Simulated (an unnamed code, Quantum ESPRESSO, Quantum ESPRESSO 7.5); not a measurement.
# Band line-up of the AlN/GaN(110) superlattice, 5 + 5 layers, a = 4.385 Å

How do the band edges meet in the AlN/GaN(110) superlattice, 5 + 5 layers, a = 4.385 Å?

Main program and level: Quantum ESPRESSO 7.5; plane-wave DFT, LDA, GBRV ultrasoft pseudopotentials (cross-check by the unnamed code with PAW datasets).

**1. The starting structure**

The cell holds 20 atoms: 5 Al, 10 N and 5 Ga. Cell: a = 4.385 Å, b = 3.101 Å, c = 15.503 Å, α = 90.0°, β = 90.0°, γ = 90.0°. Regions: AlN, 10 atoms (5 Al and 5 N); GaN, 10 atoms (5 Ga and 5 N). The structure's axis is c.

Coordinates:

```cif
data_structure
_symmetry_space_group_name_H-M 'P 1'
_symmetry_Int_Tables_number 1
_cell_length_a 4.3850
_cell_length_b 3.1007
_cell_length_c 15.5033
_cell_angle_alpha 90.000
_cell_angle_beta 90.000
_cell_angle_gamma 90.000
_cell_volume 210.79
loop_
_atom_site_label
_atom_site_type_symbol
_atom_site_fract_x
_atom_site_fract_y
_atom_site_fract_z
_atom_site_occupancy
Al1 Al 0.00000 0.00000 0.00000 1
N2 N 0.25000 0.50000 0.00000 1
Al3 Al 0.50000 0.50000 0.10000 1
N4 N 0.75000 0.00000 0.10000 1
Al5 Al 0.00000 0.00000 0.20000 1
N6 N 0.25000 0.50000 0.20000 1
Al7 Al 0.50000 0.50000 0.30000 1
N8 N 0.75000 0.00000 0.30000 1
Al9 Al 0.00000 0.00000 0.40000 1
N10 N 0.25000 0.50000 0.40000 1
Ga11 Ga 0.50000 0.50000 0.50000 1
N12 N 0.75000 0.00000 0.50000 1
Ga13 Ga 0.00000 0.00000 0.60000 1
N14 N 0.25000 0.50000 0.60000 1
Ga15 Ga 0.50000 0.50000 0.70000 1
N16 N 0.75000 0.00000 0.70000 1
Ga17 Ga 0.00000 0.00000 0.80000 1
N18 N 0.25000 0.50000 0.80000 1
Ga19 Ga 0.50000 0.50000 0.90000 1
N20 N 0.75000 0.00000 0.90000 1
```

**2. The superlattice in the unnamed code, atoms held**

The atoms stay on the ideal cubic sites, so that each half of the superlattice is the very crystal whose bulk edges are computed below.

Contents of input.yaml:

```yaml
crystal:
  lattice:
    - [4.385, 0.0, 0.0]
    - [0.0, 3.1006632355, 0.0]
    - [0.0, 0.0, 15.5033161775]
  atoms:
    - { symbol: Al, position: [0.0, 0.0, 0.0] }
    - { symbol: "N", position: [0.25, 0.5, 0.0] }
    - { symbol: Al, position: [0.5, 0.5, 0.1] }
    - { symbol: "N", position: [0.75, 0.0, 0.1] }
    - { symbol: Al, position: [0.0, 0.0, 0.2] }
    - { symbol: "N", position: [0.25, 0.5, 0.2] }
    - { symbol: Al, position: [0.5, 0.5, 0.3] }
    - { symbol: "N", position: [0.75, 0.0, 0.3] }
    - { symbol: Al, position: [0.0, 0.0, 0.4] }
    - { symbol: "N", position: [0.25, 0.5, 0.4] }
    - { symbol: Ga, position: [0.5, 0.5, 0.5] }
    - { symbol: "N", position: [0.75, 0.0, 0.5] }
    - { symbol: Ga, position: [0.0, 0.0, 0.6] }
    - { symbol: "N", position: [0.25, 0.5, 0.6] }
    - { symbol: Ga, position: [0.5, 0.5, 0.7] }
    - { symbol: "N", position: [0.75, 0.0, 0.7] }
    - { symbol: Ga, position: [0.0, 0.0, 0.8] }
    - { symbol: "N", position: [0.25, 0.5, 0.8] }
    - { symbol: Ga, position: [0.5, 0.5, 0.9] }
    - { symbol: "N", position: [0.75, 0.0, 0.9] }
kpoints:
  mp_grid: { grid: [6, 8, 1] }
hamiltonian:
  xc: lda
scf:
  occupations: { method: fermi_dirac, width: 0.02 }
  convergence: { dr2_threshold: 1.0e-08 }
output:
  eigenvalues: true
  write_potential: true
  write_density: true
  volumetric_format: npy
checkpoint:
  write: relax.run
  compress: false
  write_wavefunctions: false
```

On the command line:

```sh
> dft run input.yaml --threads 2 --pin off --max-ram 4096MiB --backend cpu --events-out ev --progress --plain --runs-dir out
```

Numbers of over 12 decimals in the logs are rounded to 6 here.

The log of the run:

```text
Engine: dft, aarch64-unknown-linux-gnu
Pseudopotentials: kind: paw
Pseudopotential: Al, paw, valence charge 3, recommended cutoff 420 eV (normal), Al.paw
Pseudopotential: N, paw, valence charge 5, recommended cutoff 420 eV (normal), N.paw
Pseudopotential: Ga, paw, valence charge 13, recommended cutoff 420 eV (normal), Ga.paw
Functional definition: SPW92
  exchange = slater_x
  correlation = pw_c
Crystal: 20 atoms, lattice volume = 210.789 Å³
Basis set: ecut = 420 eV, 4099 PW (Γ)
Bands: 85, of which v1, the nominal top of the filled ones, is band 65 counted from 1 (64 counted from 0)
Symmetry: 4 space group operations
Space group: Pmm2 (ITA 25), of the structure as read, at distance tolerance 6.0e-5 Å
k-points: 20 of 48 (time reversal used)
Non-local potential: Al, projectors of the file, l = 0: 2, l = 1: 2, l = 2: 1
Non-local potential: N, projectors of the file, l = 0: 2, l = 1: 2, l = 2: 1
Non-local potential: Ga, projectors of the file, l = 0: 2, l = 1: 2, l = 2: 3, l = 3: 1
PAW form: soft (Blöchl's): semilocal exchange-correlation on the pseudo side does not see the compensation charge
PAW frozen core: Al, regenerated for the run's functional, and the local potential with it (the file was generated under x = pbe(κ = 0.804, μ = 0.219515), c = pbe(β = 0.066725))
PAW frozen core: N, regenerated for the run's functional, and the local potential with it (the file was generated under x = pbe(κ = 0.804, μ = 0.219515), c = pbe(β = 0.066725))
PAW frozen core: Ga, regenerated for the run's functional, and the local potential with it (the file was generated under x = pbe(κ = 0.804, μ = 0.219515), c = pbe(β = 0.066725))
PAW one-centre angular grid: Al, 110 points (default); XC on 64 Gauss nodes
PAW one-centre angular grid: N, 110 points (default); XC on 64 Gauss nodes
PAW one-centre angular grid: Ga, 590 points (default); XC on 64 Gauss nodes
Initial density: superposition of atomic densities (neutral atoms: chi_scale 0, normalization atom), corrected by the library's trained network
Initial wavefunctions: pseudopotential atomic-orbital guess
Functional: x = slater, c = lda
SCF iter   1: F=—  HF=-24859.305598 eV  |F-HF|=—  |Δ(HF+E_count)|=         —  Δρ=1.07e-2  dr2=2.89e-1  ethr=1.77e-3  ⟨swp⟩=6.5  Hψ=7080  notcnv=0  defer=96
preconditioner: auto → Resta (q_TF=auto, 2.517 Å⁻¹)  ε∞=4.4  [insulator: Δε(μ)=2.750 eV  Ē_g=15.840 eV  σ=0.020 eV  W_gap=1.00  n_scr=60 (ndim 8)  ℏωp=29.2 eV  f_vac=0.000  D(μ)=0.00/eV (n_scr^D=0)  ε∞_Penn≈4.4]
SCF iter   2: F=—  HF=-24859.237434 eV  |F-HF|=—  |Δ(HF+E_count)|=   6.82e-2  Δρ=4.33e-3  dr2=6.57e-2  ethr=2.22e-4  ⟨swp⟩=2.8  Hψ=2511  notcnv=0  defer=283
SCF iter   3: F=—  HF=-24859.221387 eV  |F-HF|=—  |Δ(HF+E_count)|=   1.60e-2  Δρ=1.28e-3  dr2=7.84e-3  ethr=5.05e-5  ⟨swp⟩=2.1  Hψ=2136  notcnv=0  defer=283
SCF iter   4: F=—  HF=-24859.219623 eV  |F-HF|=—  |Δ(HF+E_count)|=   1.76e-3  Δρ=4.90e-4  dr2=2.27e-3  ethr=6.03e-6  ⟨swp⟩=2.0  Hψ=2784  notcnv=0  defer=283
SCF iter   5: F=—  HF=-24859.218916 eV  |F-HF|=—  |Δ(HF+E_count)|=   7.07e-4  Δρ=2.51e-4  dr2=3.05e-4  ethr=1.75e-6  ⟨swp⟩=2.0  Hψ=2669  notcnv=0  defer=283
SCF iter   6: F=—  HF=-24859.218821 eV  |F-HF|=—  |Δ(HF+E_count)|=   9.48e-5  Δρ=4.61e-5  dr2=5.80e-6  ethr=2.35e-7  ⟨swp⟩=2.0  Hψ=1789  notcnv=0  defer=283
SCF iter   7: F=—  HF=-24859.218894 eV  |F-HF|=—  |Δ(HF+E_count)|=   7.35e-5  Δρ=1.22e-5  dr2=2.50e-7  ethr=4.46e-9  ⟨swp⟩=2.0  Hψ=2988  notcnv=0  defer=283
SCF iter   8: F=—  HF=-24859.218894 eV  |F-HF|=—  |Δ(HF+E_count)|=   1.35e-8  Δρ=6.25e-6  dr2=4.93e-8  ethr=1.93e-10  ⟨swp⟩=2.0  Hψ=2714  notcnv=0  defer=283
SCF iter   9: F=-24859.218894 eV  HF=-24859.218894 eV  |F-HF|=7.34e-9  |Δ(HF+E_count)|=   5.69e-8  Δρ=1.61e-6  dr2=5.58e-9  ethr=7.69e-12  ⟨swp⟩=12.9  Hψ=7747  notcnv=0
SCF 1 converged in 9 iterations: F = -24859.218894 eV  dr2 = 5.58e-9
  greatest PAW one-centre occupation: 0.996 electrons in one spin orbital (limit 2), on the Ga atom at site 18 (counted from 0), in its partial waves of l = 2
SCF converged after 9 iterations
Free energy (F): -24859.218894 eV
Harris-Foulkes:  -24859.218894 eV  (|F-HF|=7.34e-9)
Internal energy: -24859.218894 eV  (E = F + TS)
E sigma→0 (E₀):  -24859.218894 eV
Fermi energy:    10.321947 eV
--- Per-component energies (eV) ---
  E_band       = 22.801144
  E_kinetic    = 2041.860978
  E_local      = -21826.226439  (includes V_loc(G=0)·N_el)
  E_nonlocal   = 2676.558228
  E_hartree    = 10335.216547
  E_xc         = -1147.023204
  E_vxc        = -1215.155765  (∫ρ·V_xc dr)
  E_paw        = -12984.014946  (= ΣΔE_a)
  E_vpaw       = -2324.667935  (= ΣTr[D̂ρ^β])
  E_aug_tail   = -0.000330  (compensation charges beyond the density's cutoff)
  E_ewald      = -3965.311151
  E_core_change = 9.721423  (= ΣΔE_core)
  E_smearing   = -0.000000  (= −TS)
  E_closure    = 0.000000  (closes the sum)
  Σ components = -24859.218894   (vs F -24859.218894, Δ=0.00e0)
--- Band table (eV; the first three rows and the last of 20) ---
  k-point 0: bands = [... 61 lower, 8.6520, 8.6709, 8.7716, 8.9629, 11.6912, 11.6993, 13.0427, 13.2495, ... 16 higher]
  k-point 1: bands = [... 61 lower, 8.0614, 8.2052, 8.5255, 8.6494, 12.3010, 12.4464, 13.5505, 13.6588, ... 16 higher]
  k-point 2: bands = [... 61 lower, 7.4334, 7.4989, 7.7909, 8.5151, 13.3984, 13.4739, 13.4843, 13.6446, ... 16 higher]
  k-point 19: bands = [... 61 lower, 7.7959, 7.8024, 7.8320, 7.8546, 14.2799, 14.3394, 14.5042, 14.6808, ... 16 higher]
```

Elapsed: 45 s, on 2 threads of Arm Neoverse N1, shared host; peak memory 0.6 GiB.

Read from the output:

* free energy: -24859.2189 eV
* Fermi energy: 10.32 eV
* gap by band count: 2.728 eV
* symmetry operations: 4

**3. Self-consistent run of bulk AlN**

Each bulk is run alone at the common lattice constant, to place its band edges against its own mean potential.

Level of this step: plane-wave DFT, LDA, GBRV ultrasoft pseudopotentials (Quantum ESPRESSO 7.5).

System of this step: AlN, zinc blende at a = 4.385 Å. The structure is cubic, space group F-43m (No. 216). Conventional cell: a = 4.385 Å, b = 4.385 Å, c = 4.385 Å, α = 90.00°, β = 90.00°, γ = 90.00°. Nearest to Al lie 4 N at 1.90 Å. Nearest to N lie 4 Al at 1.90 Å. Farther neighbours and most contacts between anions are not listed.

Contents of a.in:

```
&control
  prefix = 'a'
  outdir = './out'
  pseudo_dir = './pseudo'
  calculation = 'scf'
  tprnfor = .true.
/
&system
  ibrav = 0
  nat = 4
  ntyp = 2
  ecutwfc = 40
  ecutrho = 200
  occupations = 'smearing'
  smearing = 'fd'
  degauss = 0.002
/
&electrons
  conv_thr = 1e-07
  mixing_beta = 0.5
  electron_maxstep = 120
/
ATOMIC_SPECIES
  Al  26.9815  al_lda_v1.uspp.F.UPF
  N   14.0070  n_lda_v1.2.uspp.F.UPF
CELL_PARAMETERS angstrom
  4.38500000000000 0.00000000000000 0.00000000000000
  0.00000000000000 3.10066323550301 0.00000000000000
  0.00000000000000 0.00000000000000 3.10066323550301
ATOMIC_POSITIONS crystal
  Al  0.000000000000 0.000000000000 0.000000000000
  N   0.250000000000 0.500000000000 0.000000000000
  Al  0.500000000000 0.500000000000 0.500000000000
  N   0.750000000000 0.000000000000 0.500000000000
K_POINTS automatic
  6 8 8 0 0 0
```

On the command line:

```sh
> OMP_NUM_THREADS=1 mpirun -n 2 pw.x -nk 2 -in a.in > a.out
```

The log of the run:

```text
Program PWSCF v.7.5 starts
[citation notice left out]

     Parallel version (MPI & OpenMP), running on       2 processor cores
     Number of MPI processes:                 2
     Threads/MPI process:                     1

     MPI processes distributed on     1 nodes
[...]
Current dimensions of program PWSCF are:
     Max number of different atomic species (ntypx) = 10
     Max number of k-points (npk) =  40000
     Max angular momentum in pseudopotentials (lmaxx) =  4
     Found identity + ( -0.5000 -0.5000 -0.5000) symmetry
     This is a supercell, fractional translations are disabled
     Message from routine setup:
     using ibrav=0 with symmetry is DISCOURAGED, use correct ibrav instead

     K-points division:     npool     =       2
     Subspace diagonalization in iterative solution of the eigenvalue problem:
     a serial algorithm will be used

     G-vector sticks info
     --------------------
     sticks:   dense  smooth     PW     G-vecs:    dense   smooth      PW
     Sum         775     619    203                13637     9789    1787

     Using Slab Decomposition

     bravais-lattice index     =            0
     lattice parameter (alat)  =       8.2864  a.u.
     unit-cell volume          =     284.4955 (a.u.)^3
     number of atoms/cell      =            4
     number of atomic types    =            2
     number of electrons       =        16.00
     number of Kohn-Sham states=           12
     kinetic-energy cutoff     =      40.0000  Ry
     charge density cutoff     =     200.0000  Ry
     scf convergence threshold =      1.0E-07
     mixing beta               =       0.5000
     number of iterations used =            8  plain     mixing
     Exchange-correlation= SLA  PZ   NOGX NOGC
                           (   1   1   0   0   0   0   0)

     celldm(1)=   8.286449  celldm(2)=   0.000000  celldm(3)=   0.000000
     celldm(4)=   0.000000  celldm(5)=   0.000000  celldm(6)=   0.000000

     crystal axes: (cart. coord. in units of alat)
               a(1) = (   1.000000   0.000000   0.000000 )
               a(2) = (   0.000000   0.707107   0.000000 )
               a(3) = (   0.000000   0.000000   0.707107 )

     reciprocal axes: (cart. coord. in units 2 pi/alat)
               b(1) = (  1.000000  0.000000  0.000000 )
               b(2) = (  0.000000  1.414214  0.000000 )
               b(3) = (  0.000000  0.000000  1.414214 )

     PseudoPot. # 1 for Al read from file:
     ./pseudo/al_lda_v1.uspp.F.UPF
     Pseudo is Ultrasoft + core correction, Zval =  3.0
     Generated by new atomic code, or converted to UPF format
     Using radial grid of  893 points,  3 beta functions with:
                l(1) =   0
                l(2) =   1
                l(3) =   2
     Q(r) pseudized with  8 coefficients,  rinner =    0.900   0.900   0.900
                                                       0.900   0.900

     PseudoPot. # 2 for N  read from file:
     ./pseudo/n_lda_v1.2.uspp.F.UPF
     Pseudo is Ultrasoft + core correction, Zval =  5.0
     Generated by new atomic code, or converted to UPF format
     Using radial grid of  729 points,  4 beta functions with:
                l(1) =   0
                l(2) =   0
                l(3) =   1
                l(4) =   1
     Q(r) pseudized with  8 coefficients,  rinner =    0.900   0.900   0.900

     atomic species   valence    mass     pseudopotential
     Al                3.00    26.98150     Al( 1.00)
     N                 5.00    14.00700     N ( 1.00)

      8 Sym. Ops. (no inversion) found

   Cartesian axes

     site n.     atom                  positions (alat units)
         1        Al     tau(   1) = (   0.0000000   0.0000000   0.0000000  )
         2        N      tau(   2) = (   0.2500000   0.3535534   0.0000000  )
         3        Al     tau(   3) = (   0.5000000   0.3535534   0.3535534  )
         4        N      tau(   4) = (   0.7500000   0.0000000   0.3535534  )

     number of k points=    60  Fermi-Dirac smearing, width (Ry)=  0.0020
                       cart. coord. in units 2pi/alat
        k(    1) = (   0.0000000   0.0000000   0.0000000), wk =   0.0052083
        k(    2) = (   0.0000000   0.0000000   0.1767767), wk =   0.0208333
        k(    3) = (   0.0000000   0.0000000   0.3535534), wk =   0.0208333
        k(    4) = (   0.0000000   0.0000000   0.5303301), wk =   0.0208333
        k(    5) = (   0.0000000   0.0000000  -0.7071068), wk =   0.0104167
        k(    6) = (   0.0000000   0.1767767   0.1767767), wk =   0.0208333
        k(    7) = (   0.0000000   0.1767767   0.3535534), wk =   0.0416667
        k(    8) = (   0.0000000   0.1767767   0.5303301), wk =   0.0416667
        k(    9) = (   0.0000000   0.1767767  -0.7071068), wk =   0.0208333
        k(   10) = (   0.0000000   0.3535534   0.3535534), wk =   0.0208333
[...]
k(   60) = (  -0.5000000  -0.7071068  -0.7071068), wk =   0.0052083

     Dense  grid:    13637 G-vectors     FFT dimensions: (  40,  27,  27)

     Smooth grid:     9789 G-vectors     FFT dimensions: (  36,  24,  24)

     Initial potential from superposition of free atoms

     starting charge      15.9956, renormalised to      16.0000
     Starting wfcs are   16 randomized atomic wfcs

     Self-consistent Calculation

     iteration #  1     ecut=    40.00 Ry     beta= 0.50
     Davidson diagonalization with overlap
     ethr =  1.00E-02,  avg # of iterations =  3.6

     total energy              =     -53.66367646 Ry
     estimated scf accuracy    <       1.21831168 Ry

     iteration #  2     ecut=    40.00 Ry     beta= 0.50
[...]
total energy              =     -54.01692786 Ry
     estimated scf accuracy    <       0.17148555 Ry

     iteration #  3     ecut=    40.00 Ry     beta= 0.50
[...]
total energy              =     -54.03713594 Ry
     estimated scf accuracy    <       0.00883750 Ry

     iteration #  4     ecut=    40.00 Ry     beta= 0.50
[...]
total energy              =     -54.03854845 Ry
     estimated scf accuracy    <       0.00399316 Ry

     iteration #  5     ecut=    40.00 Ry     beta= 0.50
[...]
total energy              =     -54.03880316 Ry
     estimated scf accuracy    <       0.00037100 Ry

     iteration #  6     ecut=    40.00 Ry     beta= 0.50
[...]
total energy              =     -54.03881125 Ry
     estimated scf accuracy    <       0.00007400 Ry

     iteration #  7     ecut=    40.00 Ry     beta= 0.50
[...]
total energy              =     -54.03882506 Ry
     estimated scf accuracy    <       0.00000076 Ry

     iteration #  8     ecut=    40.00 Ry     beta= 0.50
[...]
total energy              =     -54.03882548 Ry
     estimated scf accuracy    <       0.00000011 Ry

     iteration #  9     ecut=    40.00 Ry     beta= 0.50
[...]
End of self-consistent calculation

          k = 0.0000 0.0000 0.0000 (  1229 PWs)   bands (ev):

    -8.2727  -5.5068   1.5894   4.7202   4.7202   6.5493   6.5493   6.5493
     9.7633  10.6431  14.8171  18.6559

          k = 0.0000 0.0000 0.1768 (  1218 PWs)   bands (ev):

    -8.1180  -5.4934   1.7585   4.0210   4.8286   5.7691   6.3721   6.5449
    10.3919  11.3202  15.3583  18.2594

          k = 0.0000 0.0000 0.3536 (  1224 PWs)   bands (ev):

    -7.6757  -5.5212   2.2269   2.8536   4.3194   5.1314   5.8410   6.4973
    11.5827  12.5420  16.3340  17.5941

          k = 0.0000 0.0000 0.5303 (  1208 PWs)   bands (ev):

    -7.0206  -5.7602   2.0496   2.9929   3.0739   5.0075   5.5591   6.3296
    12.9165  13.7288  16.2229  16.5088

          k = 0.0000 0.0000-0.7071 (  1232 PWs)   bands (ev):

    -6.3067  -6.3067   2.1503   2.1503   4.0205   4.0205   5.9988   5.9988
    14.2013  14.2013  15.5036  15.5036

          k = 0.0000 0.1768 0.1768 (  1211 PWs)   bands (ev):

    -7.9658  -5.4753   1.9240   4.0947   4.1983   5.4244   6.2276   6.2276
    11.0057  11.8184  15.8569  17.7487

[...]
the Fermi energy is     8.6257 ev

!    total energy              =     -54.03882542 Ry
     estimated scf accuracy    <       0.00000007 Ry
     smearing contrib. (-TS)   =       0.00000000 Ry
     internal energy E=F+TS    =     -54.03882542 Ry

     The total energy is F=E-TS. E is the sum of the following terms:
     one-electron contribution =      -2.30288766 Ry
     hartree contribution      =      11.22372252 Ry
     xc contribution           =     -19.52890040 Ry
     ewald contribution        =     -43.43075989 Ry

     convergence has been achieved in   9 iterations

     Forces acting on atoms (cartesian axes, Ry/au):

     atom    1 type  1   force =     0.00000000    0.00000000    0.00000000
     atom    2 type  2   force =     0.00000140    0.00000000    0.00000000
     atom    3 type  1   force =     0.00000000    0.00000000    0.00000000
     atom    4 type  2   force =    -0.00000140    0.00000000    0.00000000

     Total force =     0.000002     Total SCF correction =     0.000002
     SCF correction compared to forces is large: reduce conv_thr to get better values

[...]
=------------------------------------------------------------------------------=
   JOB DONE.
=------------------------------------------------------------------------------=
```

This step gave:

```
free energy  : -735.2357 eV
Fermi energy : 8.626 eV
```

The run needed 9 iterations to bring the estimated error under 1e-07 Ry.

[end of part 1 of 7]

[Logs are printed without paths, hosts, clocks, repeated set-up lines and the standing remarks that a program may print on its own settings, such as how far it seeks lower states.]

[Hosts, paths, dates, database ids (printed as entryN), source tags and the programs' standing remarks are cut or masked in the printed files.]

[Maps of the electrostatic potential energy from the unnamed code leave out the sawtooth potential of an applied field or a dipole correction, so their vacuum need not be flat; planar profiles and work functions include it.]
